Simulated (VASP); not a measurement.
# PbS in VASP: relaxation of the atoms with PBE+D3(BJ)

Aim: the relaxation of the atoms of PbS with PBE+D3(BJ).

Program: VASP 6.6.1. These are calculated values, not measurements. Logs are shortened: lines on timing, memory, paths and dates and some standing lists are left out, and cuts for length are marked.

**1. The structure**

The cell holds a slab with vacuum, 12 atoms: a = 4.196 Å, b = 4.196 Å, c = 28.834 Å, α = 90.00°, β = 90.00°, γ = 90.00°.

The cell was built by a generator and needn't be a form met in nature.

**2. Relaxation of the atoms, PBE+D3(BJ)**

File INCAR:

```
PREC     = Accurate       # precision mode
ENCUT    = 520            # plane-wave cutoff, eV
EDIFF    = 1E-6           # SCF threshold, eV
ISMEAR   = 0              # smearing method
SIGMA    = 0.03           # smearing width, eV
LREAL    = False          # projectors in reciprocal space
LASPH    = True           # aspherical terms in the spheres
NELM     = 120            # most SCF steps
ALGO     = Normal         # electronic algorithm
ISIF     = 2              # what is computed and relaxed
LWAVE    = False          # write WAVECAR
LCHARG   = False          # write CHGCAR
LDIPOL   = True         
IDIPOL   = 3            
DIPOL    = 0.5 0.5 0.500
GGA      = PE             # functional
IVDW     = 12             # dispersion correction
IBRION   = 2              # ionic algorithm
NSW      = 90             # ionic steps
EDIFFG   = -0.01          # ionic threshold
KPAR     = 4
```

File KPOINTS:

```
Automatic mesh
0
Gamma
  6 6 1
```

File POSCAR:

```
PbS
1.0
    4.1956604700      0.0000000000      0.0000000000
    0.0000000000      4.1956604700      0.0000000000
    0.0000000000      0.0000000000     28.8339000000
Pb S
6 6
Direct
    0.0000000000      0.0000000000      0.2427698000
    0.5000000000      0.5000000000      0.3456618800
    0.0000000000      0.0000000000      0.4485539600
    0.5000000000      0.5000000000      0.5514460400
    0.0000000000      0.0000000000      0.6543381200
    0.5000000000      0.5000000000      0.7572302000
    0.5000000000      0.5000000000      0.2427698000
    0.0000000000      0.0000000000      0.3456618800
    0.5000000000      0.5000000000      0.4485539600
    0.0000000000      0.0000000000      0.5514460400
    0.5000000000      0.5000000000      0.6543381200
    0.0000000000      0.0000000000      0.7572302000
```

Potentials or basis: VASP PAW PBE potentials, release 64 (Pb_d, S).

Run with:

```
> cat potpaw_PBE.64/Pb_d/POTCAR potpaw_PBE.64/S/POTCAR > POTCAR
> mpirun -np 4 vasp_std > vasp.out
```

OUTCAR:

```text
PREC = Accurate
   ENCUT = 520
   EDIFF = 1E-6
   ISMEAR = 0
   LREAL = False
   LASPH = True
   NELM = 120
   ISIF = 2
   GGA = PE
   IVDW = 12
   IBRION = 2
   NSW = 90
   EDIFFG = -0.01
 IVDW          = 12

 ion  position               nearest neighbor table
   1  0.000  0.000  0.243-   8 2.97   7 2.97   7 2.97   7 2.97   7 2.97
   2  0.500  0.500  0.346-   9 2.97   7 2.97   8 2.97   8 2.97   8 2.97   8 2.97
   3  0.000  0.000  0.449-   8 2.97  10 2.97   9 2.97   9 2.97   9 2.97   9 2.97
   4  0.500  0.500  0.551-  11 2.97   9 2.97  10 2.97  10 2.97  10 2.97  10 2.97
   5  0.000  0.000  0.654-  10 2.97  12 2.97  11 2.97  11 2.97  11 2.97  11 2.97
   6  0.500  0.500  0.757-  11 2.97  12 2.97  12 2.97  12 2.97  12 2.97
   7  0.500  0.500  0.243-   2 2.97   1 2.97   1 2.97   1 2.97   1 2.97
   8  0.000  0.000  0.346-   3 2.97   1 2.97   2 2.97   2 2.97   2 2.97   2 2.97
   9  0.500  0.500  0.449-   2 2.97   4 2.97   3 2.97   3 2.97   3 2.97   3 2.97
  10  0.000  0.000  0.551-   5 2.97   3 2.97   4 2.97   4 2.97   4 2.97   4 2.97
  11  0.500  0.500  0.654-   4 2.97   6 2.97   5 2.97   5 2.97   5 2.97   5 2.97
  12  0.000  0.000  0.757-   5 2.97   6 2.97   6 2.97   6 2.97   6 2.97

  LATTYP: Found a simple tetragonal cell.
 ALAT       =     4.1956604700
 C/A-ratio  =     6.8723149087

  Lattice vectors:

 A1 = (   4.1956604700,   0.0000000000,   0.0000000000)
 A2 = (   0.0000000000,   4.1956604700,   0.0000000000)
 A3 = (   0.0000000000,   0.0000000000,  28.8339000000)

Analysis of symmetry for initial positions (statically):
=====================================================================
 Subroutine PRICEL returns:
 Original cell was already a primitive cell.

 Routine SETGRP: Setting up the symmetry group for a
 simple tetragonal supercell.

 Subroutine GETGRP returns: Found 16 space group operations
 (whereof  8 operations were pure point group operations)
 out of a pool of 16 trial point group operations.

The static configuration has the point symmetry C_4v.
 The point group associated with its full space group is D_4h.

Analysis of symmetry for dynamics (positions and initial velocities):
=====================================================================
 Subroutine PRICEL returns:
 Original cell was already a primitive cell.

 Routine SETGRP: Setting up the symmetry group for a
 simple tetragonal supercell.

 Subroutine GETGRP returns: Found 16 space group operations
 (whereof  8 operations were pure point group operations)
 out of a pool of 16 trial point group operations.

The dynamic configuration has the point symmetry C_4v.
 The point group associated with its full space group is D_4h.

 Subroutine INISYM returns: Found 16 space group operations
 (whereof  8 operations are pure point group operations),
 and found     1 'primitive' translations

----------------------------------------------------------------------------------------

                                     Primitive cell

  volume of cell :     507.5795

  direct lattice vectors                    reciprocal lattice vectors
     4.195660470  0.000000000  0.000000000     0.238341498  0.000000000  0.000000000
     0.000000000  4.195660470  0.000000000     0.000000000  0.238341498  0.000000000
     0.000000000  0.000000000 28.833900000     0.000000000  0.000000000  0.034681399

  length of vectors
     4.195660470  4.195660470 28.833900000     0.238341498  0.238341498  0.034681399

  position of ions in fractional coordinates (direct lattice)
     0.000000000  0.000000000  0.242769800
     0.500000000  0.500000000  0.345661880
     0.000000000  0.000000000  0.448553960
     0.500000000  0.500000000  0.551446040
     0.000000000  0.000000000  0.654338120
     0.500000000  0.500000000  0.757230200
     0.500000000  0.500000000  0.242769800
     0.000000000  0.000000000  0.345661880
     0.500000000  0.500000000  0.448553960
     0.000000000  0.000000000  0.551446040
     0.500000000  0.500000000  0.654338120
     0.000000000  0.000000000  0.757230200

  ion indices of the primitive-cell ions
   primitive index   ion index
                 1           1
                 2           2
[... 24 lines left out ...]
     0.000000000  0.000000000  0.034681399     0.000000000  0.000000000  1.000000000

  Length of vectors
     0.039723583  0.039723583  0.034681399

  Shift w.r.t. Gamma in fractional coordinates (k-lattice)
     0.000000000  0.000000000  0.000000000

 Subroutine IBZKPT returns following result:
 ===========================================

 Found     10 irreducible k-points:

 Following reciprocal coordinates:
            Coordinates               Weight
  0.000000  0.000000  0.000000      1.000000
  0.166667  0.000000  0.000000      4.000000
  0.333333  0.000000  0.000000      4.000000
  0.500000  0.000000  0.000000      2.000000
  0.166667  0.166667  0.000000      4.000000
  0.333333  0.166667  0.000000      8.000000
  0.500000  0.166667  0.000000      4.000000
  0.333333  0.333333  0.000000      4.000000
  0.500000  0.333333  0.000000      4.000000
  0.500000  0.500000  0.000000      1.000000
   k-points           NKPTS =     10   k-points in BZ     NKDIM =     10   number of bands    NBANDS=     72
   number of dos      NEDOS =    301   number of ions     NIONS =     12
   total plane-waves  NPLWV = 221184
   dimension x,y,z NGX =    32 NGY =   32 NGZ =  216
   dimension x,y,z NGXF=    64 NGYF=   64 NGZF=  432
   ions per type =               6   6
   NGX,Y,Z   is equivalent  to a cutoff of  12.68, 12.68, 12.45 a.u.
   NGXF,Y,Z  is equivalent  to a cutoff of  25.36, 25.36, 24.91 a.u.
 SYSTEM =  unknown system
   PREC   = accura    normal or accurate (medium, high low for compatibility)
   ISTART =      0    job   : 0-new  1-cont  2-samecut
   ICHARG =      2    charge: 1-file 2-atom 10-const
   ISPIN  =      1    spin polarized calculation?
   LNONCOLLINEAR =      F non collinear calculations
   LSORBIT =      F    spin-orbit coupling
   LASPH  =      T    aspherical Exc in radial PAW
   ENCUT  =  520.0 eV  38.22 Ry    6.18 a.u.   7.80  7.80 53.61*2*pi/ulx,y,z
   NELM   =    120;   NELMIN=  2; NELMDL= -5     # of ELM steps
   EDIFF  = 0.1E-05   stopping-criterion for ELM
   LREAL  =      F    real-space projection
   EDIFFG = -.1E-01   stopping-criterion for IOM
   NSW    =     90    number of steps for IOM
   IBRION =      2    ionic relax: 0-MD 1-quasi-New 2-CG
   NFREE  =      1    steps in history (QN), initial steepest desc. (CG)
   ISIF   =      2    stress and relaxation
   ISYM   =      2    0-nonsym 1-usesym 2-fastsym
   POTIM  = 0.5000    time-step for ionic-motion
   TEBEG  =    0.0;   TEEND  =   0.0 temperature during run
   PSTRESS=    0.0 pullay stress
   NELECT =     120.0000    total number of electrons
   NUPDOWN=      -1.0000    fix difference up-down
   EMIN   =  10.00;   EMAX   =-10.00  energy-range for DOS
   EFERMI =   0.00;   METHOD = LEGACY
   ISMEAR =     0;   SIGMA  =   0.03  broadening in eV -4-tet -1-fermi 0-gaus
   EFERMI_NEDOS =   21; number of points for ismear=-14 and -15
   IALGO  =     38    algorithm
   IMIX   =      4    mixing-type and parameters
     AMIX     =   0.40;   BMIX     =  1.00
     AMIX_MAG =   1.60;   BMIX_MAG =  1.00
  volume/ion in A,a.u.               =      42.30       285.44
  Fermi-wavevector in a.u.,A,eV,Ry     =   1.012280  1.912931 13.942031  1.024710
  Thomas-Fermi vector in A             =   2.145380
   LORBIT       =      0    0 simple, 1 ext, 2 COOP (PROOUT), +10 PAW based schemes
   GGA     = PE    functional components
   LHFCALC =     F    Hartree Fock is set to
   AEXX    =    0.0000 exact exchange contribution
   IVDW    =    12    specifies the selected vdW correction
   LEPSILON=     F    determine dielectric tensor
   LRPA    =     F    only Hartree local field effects (RPA)
 conjugate gradient relaxation of ions
 non-spin polarized calculation
 Gauss-broadening in eV      SIGMA  =   0.03
  energy-cutoff  :      520.00
  volume of cell :      507.58
 maximum number of plane-waves:     13712
 NGX is ok and might be reduce to    32
   NGX = 15   NGY = 15   NGZ =107

--------------------------------------- Ionic step        1  -------------------------------------------

 number of electron     119.9999995 magnetization

 Free energy of the ion-electron system (eV)
  ---------------------------------------------------
  ext. energy  EPLUGINS =         0.00000000
  ---------------------------------------------------
  free energy    TOTEN  =       -52.06831172 eV

  energy without entropy =      -52.06831172  energy(sigma->0) =      -52.06831172

------------------------ aborting loop because EDIFF is reached ----------------------------------------

 Edisp (eV)   -3.63291

 E8    (eV) :    -1.6627
[... 135 lines left out ...]
  FREE ENERGIE OF THE ION-ELECTRON SYSTEM (eV)
  ---------------------------------------------------
  free  energy   TOTEN  =       -55.8203880600 eV

  energy  without entropy=      -55.8203880600  energy(sigma->0) =      -55.82038806

[... ionic steps 4 to 9 ...]

--------------------------------------- Ionic step       10  -------------------------------------------

 number of electron     119.9999993 magnetization

 dipolmoment           0.000000      0.000000      0.000000 electrons x Angstroem

------------------------ aborting loop because EDIFF is reached ----------------------------------------

 Edisp (eV)   -3.65090

 E8    (eV) :    -1.6718
[... 91 lines left out ...]
--------------------------------------- Ionic step       12  -------------------------------------------

 number of electron     119.9999995 magnetization

 dipolmoment           0.000000      0.000000     -0.000000 electrons x Angstroem

 Free energy of the ion-electron system (eV)
  ---------------------------------------------------
  ext. energy  EPLUGINS =         0.00000000
  ---------------------------------------------------
  free energy    TOTEN  =       -52.20277003 eV

  energy without entropy =      -52.20277003  energy(sigma->0) =      -52.20277003

 E-fermi :   1.7656     XC(G=0):  -6.3858

 val. band max:        1.6113344834   @ k =   0.5000   0.0000   0.0000
 cond. band min:       2.7700932353   @ k =   0.5000   0.0000   0.0000
 fundamental gap:      1.1587587518
 Fermi energy:         1.7655683643

 k-point     1 :       0.0000    0.0000    0.0000
  band No.  band energies     occupation
      1     -14.9608      2.00000
      2     -14.9302      2.00000
      3     -14.9211      2.00000
      4     -14.8653      2.00000
      5     -14.8529      2.00000
      6     -14.8505      2.00000
[... 739 lines left out ...]
     71       6.9197      0.00000
     72       6.9197      0.00000

------------------------ aborting loop because EDIFF is reached ----------------------------------------

 vacuum level on the upper side and lower side of the slab       (xc-potential included)        -0.221        -0.221

 Edisp (eV)   -3.65099

 E8    (eV) :    -1.6718

  FORCE on cell =-STRESS in cart. coord.  units (eV):
  Direction    XX          YY          ZZ          XY          YZ          ZX
  --------------------------------------------------------------------------------------
  -------------------------------------------------------------------------------------
  Total      -0.20317    -0.20317    -0.07105     0.00000     0.00000     0.00000
  in kB      -0.64130    -0.64130    -0.22427     0.00000     0.00000     0.00000
  external pressure =       -0.50 kB  Pullay stress =        0.00 kB
[... 27 lines left out ...]
  FREE ENERGIE OF THE ION-ELECTRON SYSTEM (eV)
  ---------------------------------------------------
  free  energy   TOTEN  =       -55.8537551413 eV

  energy  without entropy=      -55.8537551413  energy(sigma->0) =      -55.85375514

 reached required accuracy - stopping structural energy minimisation

 vacuum level on the upper side and lower side of the slab         5.825         5.825
```

It took 20 min on 4 MPI ranks of Intel Xeon Platinum 8488C (Sapphire Rapids), shared host; peak memory 0.73 GiB.

What came out:

```yaml
Free_energy: -55.8538 eV
Energy_gained_by_relaxing: 12.7 meV/atom
Ionic_steps: 12
Largest_force_after_relaxing: 0.007 eV/Å
Band_gap_on_the_k_mesh: 1.16 eV, direct
Dispersion_energy_per_atom: -0.304 eV
```

Forces on the atoms (eV/Å):
```
Pb   0.000  0.000  0.000
Pb   0.000  0.000 -0.003
Pb   0.000  0.000  0.001
Pb   0.000  0.000 -0.001
Pb   0.000  0.000  0.003
Pb   0.000  0.000  0.000
S    0.000  0.000 -0.002
S    0.000  0.000 -0.007
S    0.000  0.000  0.000
S    0.000  0.000  0.000
S    0.000  0.000  0.007
S    0.000  0.000  0.002
```

Step by step:
```csv
step,energy change (eV),largest force (eV/Å),pressure (GPa)
1,0.0000,0.3488,-0.53
2,-0.0374,0.3204,-0.50
3,-0.1192,0.1893,-0.31
4,-0.0462,0.6041,0.58
5,-0.1373,0.1212,-0.14
6,-0.1387,0.1228,-0.07
7,-0.1447,0.0920,-0.05
8,-0.1502,0.0510,-0.01
9,-0.1503,0.0638,0.00
10,-0.1517,0.0377,-0.02
11,-0.1518,0.0440,-0.03
12,-0.1525,0.0068,-0.05
```

Final structure:
```
Pb S
1.0
     4.19566    0.00000    0.00000
     0.00000    4.19566    0.00000
     0.00000    0.00000   28.83390
Pb S
6 6
Direct
  0.00000 0.00000 0.24481
  0.50000 0.50000 0.34299
  0.00000 0.00000 0.44964
  0.50000 0.50000 0.55036
  0.00000 0.00000 0.65701
  0.50000 0.50000 0.75519
  0.50000 0.50000 0.24642
  0.00000 0.00000 0.34089
  0.50000 0.50000 0.45164
  0.00000 0.00000 0.54836
  0.50000 0.50000 0.65911
  0.00000 0.00000 0.75358
```

Caveat: spin-orbit coupling is left out, which as a rule narrows the gap of such compounds by several tenths of an eV.
